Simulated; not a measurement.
The calculation used an electronic-structure code, DFT PBE, scalar-relativistic, plane waves, PAW. Settings: cutoff 420 eV, Γ-centred meshes spaced at most about 0.3 Å⁻¹ (2π included), Gaussian smearing. No spin polarisation.

Temperature and zero-point effects are left out.

Compare these two cells of BaAgF₃, each relaxed at this level.

1. Space group R3c (No. 161), trigonal, a = 6.504 Å, c = 16.667 Å. Ba is surrounded by 6 F at 2.59–2.63 Å and 4 Ag at 3.68–3.86 Å; Ag has 3 F at 2.42 Å, 3 F at 2.65 Å and 4 Ba at 3.68–3.86 Å; around F lie 1 Ag at 2.42 Å, 2 Ba at 2.59–2.63 Å and 1 Ag at 2.65 Å.

2. Space group Cmcm (No. 63), orthorhombic, a = 3.851 Å, b = 11.914 Å, c = 8.038 Å. Ba has 8 F at 2.67–2.73 Å and 2 Ag at 3.61 Å; Ag is surrounded by 2 F at 2.30 Å, 4 F at 2.71 Å and 2 Ba at 3.61 Å; F on a site of symmetry m2m is surrounded by 2 Ag at 2.30 Å, 2 Ba at 2.67 Å and 6 F at 3.23–3.37 Å; F on a site of symmetry m has 2 Ag at 2.71 Å, 3 Ba at 2.71–2.73 Å and 6 F at 3.06–3.37 Å.

Question: Which would you expect to be lower, and how large is the difference?

Answer: Cell 2 is lower, by 16 meV/atom. Cell 1 has space group R3c (No. 161), 20.4 Å³/atom and a gap of 2.13 eV on its mesh; cell 2 has space group Cmcm (No. 63), 18.4 Å³/atom and a gap of 2.11 eV. Counting F atoms around Ag and Ba (those within 1.25 times the shortest such distance or 1.15 times the sum of covalent radii, 1.27 where that leaves under three; a plus sign parts nearer from farther groups; the shortest distance is added where it exceeds 1.18 times the sum of covalent radii), cell 1 has Ba 6, Ag 3+3 from 2.4 Å and cell 2 has Ba 8, Ag 2+4. The denser one is the lower, and pressure would at first widen the difference. Both come from invented guesses.

Kohn–Sham gaps at this level usually fall short of measured ones. Cells relaxed within their symmetry can be saddle points.
